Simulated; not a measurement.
Computed with DFT PBE, scalar-relativistic, plane waves, PAW. All cells share a 420 eV cutoff and Γ-centred k meshes spaced about 0.3 Å⁻¹ or finer (0.25 for metals, 2π included). No spin polarisation.

Temperature and zero-point effects are left out.

Two relaxed structures of HfZr4Ge3:

A. Space group I4/mcm (No. 140), tetragonal, a = 10.741 Å, c = 5.445 Å. Zr is surrounded by 4 Ge at 2.83–2.90 Å, 3 Zr at 3.09–3.22 Å, 2 Ge at 3.15 Å, 4 Zr at 3.42–3.50 Å and 2 Hf at 3.45 Å; around Hf lie 2 Hf at 2.72 Å, 4 Ge at 2.79 Å and 8 Zr at 3.45 Å; around Ge on a site of symmetry 422 lie 2 Ge at 2.72 Å and 8 Zr at 2.83 Å; around Ge on a site of symmetry m2m lie 2 Hf at 2.79 Å, 4 Zr at 2.85–2.90 Å and 4 Zr at 3.15 Å.

B. Space group P-31m (No. 162), trigonal, a = 8.071 Å, c = 5.625 Å. Around Zr on a site of symmetry m lie 5 Ge at 2.76–3.03 Å, 8 Zr at 3.37–3.54 Å and 2 Hf at 3.37 Å; around Zr on a site of symmetry 32 lie 2 Hf at 2.81 Å, 6 Ge at 2.87 Å and 6 Zr at 3.37 Å; Hf is surrounded by 2 Zr at 2.81 Å, 6 Ge at 2.86 Å and 6 Zr at 3.37 Å; around Ge lie 7 Zr at 2.76–3.03 Å, 2 Hf at 2.86 Å and 2 Ge at 3.31–3.36 Å.

Problem. Which form is favoured at zero pressure, and by what margin per atom?

Solution. B is lower, by 39 meV/atom. A has space group I4/mcm (No. 140), 19.6 Å³/atom and no gap on its mesh; B has space group P-31m (No. 162), 19.8 Å³/atom and no gap. Counting Ge atoms around Hf and Zr (those within 1.25 times the shortest such distance or 1.15 times the sum of covalent radii; a slash parts the counts of unlike sites), A has Hf 4, Zr 6 and B has Hf 6, Zr 5/6. Both come from trial cells of a structure search.

These runs have no spin–orbit coupling, which can matter for Hf. Trial moments fell under 0.15 μB along the way in P-31m; another start might hold them. Cells relaxed within their symmetry can be saddle points.

Wall-clock times with 16 atoms in the input, where recorded: PBE single point, 81 s; PBE cell relaxation (2 runs), 4.7 to 5.3 min each. They ran on one thread of Intel Xeon Platinum 8488C (Sapphire Rapids). Launch command: `dft run input.yaml --threads 1 --pin off --max-ram 2560MiB --backend cpu --events-out ev --progress --plain --runs-dir out`. The times give a sense of scale, and aren't a controlled comparison. The hosts were shared with other jobs. The program was a development build.
